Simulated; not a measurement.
A band-structure calculation of AlGa3Sb4 as one 8-atom ordering (P-43m) on the zincblende lattice with a plane-wave code, at the level PBE. Cell and atoms come from a relaxation with r2SCAN.

Input file:
```yaml
crystal:
  lattice:
    - [6.1442670937, 0.0, 0.0]
    - [0.0, 6.1442670937, 0.0]
    - [0.0, 0.0, 6.1442670937]
  atoms:
    - { symbol: Al, position: [0.0, 0.0, 0.0] }
    - { symbol: Sb, position: [0.2506060977, 0.2506060977, 0.2506060977] }
    - { symbol: Ga, position: [0.5, 0.5, 0.0] }
    - { symbol: Sb, position: [0.7493939023, 0.7493939023, 0.2506060977] }
    - { symbol: Ga, position: [0.5, 0.0, 0.5] }
    - { symbol: Sb, position: [0.7493939023, 0.2506060977, 0.7493939023] }
    - { symbol: Ga, position: [0.0, 0.5, 0.5] }
    - { symbol: Sb, position: [0.2506060977, 0.7493939023, 0.7493939023] }
kpoints:
  mp_grid: { grid: [4, 4, 4] }
  band_path:
    path:
      - [[0.0, 0.0, 0.0], [-3.65991656826e-51, 0.5, -6.269032801057e-34], [0.5, 0.5, -7.258366330237e-34], [0.0, 0.0, 0.0], [0.5, 0.5, 0.5], [-3.65991656826e-51, 0.5, -6.269032801057e-34]]
      - [[0.5, 0.5, 0.5], [0.5, 0.5, -7.258366330237e-34]]
    npoints: 10
hamiltonian:
  xc: pbe
scf:
  occupations: { method: fermi_dirac, width: 0.02 }
  n_extra_bands: 6
output:
  forces: true
  stress: true
  eigenvalues: true
  write_density: true
  write_potential: true
  elf: true
  volumetric_format: npy
```

Run as `dft run input.yaml --threads 4 --pin off --max-ram 6451MiB --backend cpu --events-out ev --progress --plain --runs-dir out`. Wall time 6.1 s on 4 threads of Intel(R) Xeon(R) 6975P-C (Granite Rapids), with other jobs on the host; peak host memory 0.95 GiB.

Q: Predict the output.

A: The log, with set-up remarks and timings taken out:
```
scf.n_extra_bands = 6 over 51 filled bands (N_el = 102.0): the run solves 57 bands
Functional definition: PBE
Crystal: 8 atoms, lattice volume = 231.958 Å³
Basis set: ecut = 420 eV, 4553 PW (Γ)
Symmetry: 24 space group operations
Space group: P-43m (ITA 215)
k-points: 10 of 64 (time reversal used)
preconditioner: auto → Resta (q_TF=auto, 2.379 Å⁻¹)  ε∞=3.6  [insulator: Δε(μ)=0.273 eV  σ=0.020 eV  ℏωp=19.2 eV]
SCF 1 converged in 7 iterations: F = -37825.764515 eV  dr2 = 6.13e-8
SCF converged after 7 iterations
Free energy (F): -37825.764515 eV
Internal energy: -37825.764497 eV  (E = F + TS)
E sigma→0 (E₀):  -37825.764506 eV
Entropy (-TS):   -0.000018 eV (-0.002 meV/atom)
Fermi energy:    7.349719 eV
--- Forces (eV/Å), atoms counted from 1 ---
  atom   1  Al      0.00000      0.00000      0.00000
  atom   2  Sb    -0.03001    -0.03001    -0.03001
  atom   3  Ga      0.00000      0.00000      0.00000
  atom   4  Sb      0.03001      0.03001    -0.03001
  atom   5  Ga      0.00000      0.00000      0.00000
  atom   6  Sb      0.03001    -0.03001      0.03001
  atom   7  Ga      0.00000      0.00000      0.00000
  atom   8  Sb    -0.03001      0.03001      0.03001
--- Stress (GPa, compression-positive) ---
        1.714901       0.000000       0.000000
        0.000000       1.714901       0.000000
        0.000000       0.000000       1.714901
  P = ⅓ Tr σ = 1.7149 GPa (17.149 kbar)
```
The trailing digits, and the zero of the energies, depend on the potentials and thresholds.

Levels along the path, in eV from the valence top (v1 is the last filled band, c1 the first empty one):
```tsv
point	distance (1/Å)	v1	c1
Γ	0.00	0.00	0.27
·	0.26	-0.63	0.97
X	0.51	-1.53	1.28
·	0.77	-1.20	2.17
M	1.02	-1.11	1.95
·	1.38	-0.27	1.46
Γ	1.75	0.00	0.27
·	2.19	-0.64	0.98
R	2.63	-1.04	0.43
·	2.99	-1.31	1.61
X	3.35	-1.53	1.28
R	3.35	-1.04	0.43
·	3.56	-1.06	1.20
·	3.81	-1.11	1.93
M	3.87	-1.11	1.95
```

Planar averages along the third cell vector, from rho_z.tsv and v_z.tsv (valence density with its augmentation; electrostatic potential energy of an electron, of which only differences have a meaning):
```csv
z (Å),ρ (e/Å³),v_es (eV)
0.00,0.542,5.69
0.14,0.471,5.67
0.41,0.231,5.50
0.55,0.193,5.30
0.82,0.218,4.81
0.96,0.276,4.58
1.23,0.545,4.09
1.37,0.715,3.95
1.50,0.814,3.89
1.78,0.644,4.03
1.91,0.469,4.23
2.18,0.252,4.73
2.32,0.220,4.93
2.46,0.222,5.13
2.73,0.424,5.37
2.87,0.692,5.35
3.14,0.939,5.34
3.28,0.692,5.35
3.55,0.274,5.30
3.69,0.222,5.13
3.82,0.220,4.93
4.10,0.332,4.49
4.23,0.469,4.23
4.51,0.784,3.92
4.64,0.814,3.89
4.78,0.715,3.95
5.05,0.384,4.31
5.19,0.276,4.58
5.46,0.193,5.05
5.60,0.193,5.30
5.87,0.332,5.62
6.01,0.471,5.67
```

With PBE the gap is 0.27 eV and direct, at Γ. The mean pressure at these positions is +1.71 GPa, compression counted positive. The largest force is 0.05 eV/Å.

Note: simulated data, non-magnetic, for a generated structure that need not be the stable one.

No spin-orbit coupling is included; it can move band edges with weight on the heavy atoms by tenths of an eV.
